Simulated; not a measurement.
This guess for GaP₂ is about to be relaxed.

```cif
data_structure
_symmetry_space_group_name_H-M 'I4_122'
_symmetry_Int_Tables_number 98
_cell_length_a 7.5146
_cell_length_b 7.5146
_cell_length_c 4.4179
_cell_angle_alpha 90.000
_cell_angle_beta 90.000
_cell_angle_gamma 90.000
_cell_volume 249.48
loop_
_atom_site_label
_atom_site_type_symbol
_atom_site_symmetry_multiplicity
_atom_site_Wyckoff_symbol
_atom_site_fract_x
_atom_site_fract_y
_atom_site_fract_z
_atom_site_occupancy
Ga1 Ga 4 a 0.00000 0.50000 0.25000 1
P1 P 8 f 0.93829 0.75000 0.62500 1
```

Theory: DFT PBE, scalar-relativistic, plane waves, PAW. Cutoff 420 eV, Gaussian smearing, Γ-centred meshes. Cell and atoms relax first on a coarse mesh, the cell is then made exact in the group found at 0.06 to 0.08 Å, and last on a converged mesh; the steps can't lower the symmetry of their start. No spin polarisation.

A guess keeps its type if space group and coordination stay and the shape of the cell changes little (axis ratios within about 15 %, angles within 6°); the volume may change.

Task: Does this structure survive the relaxation?

Result: It keeps its type. The symmetry stays I4_122 (No. 98). The volume per atom grows by 0.8 %, from 20.8 to 21.0 Å³. The shortest distance goes from 2.29 Å (P–P) to 2.24 Å (P–P). The ratio c/a of the conventional cell changes by a factor of 1.06. Counting neighbours within 15 % of an atom's shortest distance, the start has Ga 4, P 4 and the end Ga 4, P 4.

The last run used an 8×8×8 mesh for its 6-atom cell and Gaussian smearing of 0.10 eV. A later test with randomly moved atoms came back to the same energy, though modes that don't fit the test's cell weren't probed. Another cell of the same search, in Pnnm, lies 17 meV/atom lower, so this cell isn't the stable form at this level.

Cost: 3 of the runs behind this (PBE cell relaxation; inputs of 6 atoms) took 20 to 60 s of wall time each, on one thread of Intel Xeon 6975P-C (Granite Rapids). Launch command: `dft run input.yaml --threads 1 --pin off --max-ram 2560MiB --backend cpu --events-out ev --progress --plain --runs-dir out`. The hosts were shared, and the program was a development build.
